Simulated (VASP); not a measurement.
## AlFe: work function with LDA

AlFe, a slab with vacuum:

```
CELL_PARAMETERS angstrom
2.81312 0.00000 0.00000
0.00000 3.97835 0.00000
0.00000 0.00000 23.94587
ATOMIC_POSITIONS crystal
Fe 0.00000 0.00000 0.29637
Fe 0.00000 0.50000 0.37331
Fe 0.00000 0.00000 0.45997
Fe 0.00000 0.50000 0.54003
Fe 0.00000 0.00000 0.62669
Fe 0.00000 0.50000 0.70363
Al 0.50000 0.50000 0.28856
Al 0.50000 0.00000 0.37794
Al 0.50000 0.50000 0.45711
Al 0.50000 0.00000 0.54289
Al 0.50000 0.50000 0.62206
Al 0.50000 0.00000 0.71144
```

The cell was built by a generator and needn't be a form met in nature.

```
Program                : VASP 6.6.1
Task                   : work function
Functional             : LDA
Potentials or basis    : VASP PAW LDA potentials, release 64 (Fe, Al)
Cutoff                 : 520 eV
k mesh                 : 14 × 10 × 1
Occupations            : methfessel-paxton, width 0.1 eV
Spin                   : no spin polarisation
Dipole correction      : yes
Further INCAR settings : ALGO = Normal; EDIFF = 1e-06
```

```json
{
  "Largest force": "0.007 eV/Å",
  "Band gap on the k mesh": "none (metal or under the smearing width)",
  "Work function of the upper face": "4.97 eV",
  "Work function of the lower face": "4.97 eV"
}
```

Forces on the atoms (eV/Å):
```
Fe   0.000  0.000  0.000
Fe   0.000  0.000 -0.005
Fe   0.000  0.000 -0.004
Fe   0.000  0.000  0.004
Fe   0.000  0.000  0.005
Fe   0.000  0.000  0.000
Al   0.000  0.000 -0.007
Al   0.000  0.000  0.001
Al   0.000  0.000  0.001
Al   0.000  0.000 -0.001
Al   0.000  0.000 -0.001
Al   0.000  0.000  0.007
```

Levels at points of the mesh, in eV from the Fermi level:
| k point | band 31 | band 32 | band 33 | band 34 | band 35 | band 36 |
| --- | --- | --- | --- | --- | --- | --- |
| (0.00, 0.00, 0.00) | -0.11 | -0.10 | -0.08 | 0.03 | 0.07 | 0.12 |
| (0.50, 0.00, 0.00) | 0.32 | 0.62 | 0.67 | 0.78 | 1.34 | 1.35 |
| (0.00, 0.50, 0.00) | -0.06 | -0.06 | 0.15 | 0.15 | 0.17 | 0.17 |
| (0.50, 0.50, 0.00) | -0.27 | -0.27 | -0.06 | -0.06 | 0.28 | 0.28 |

It took 3.5 min on 4 MPI ranks on AMD EPYC 9R45 (Zen 5) (shared host), peak memory 0.54 GiB a rank.

Spin polarisation is off, so any magnetic state and its effect on volume and gap are missing.
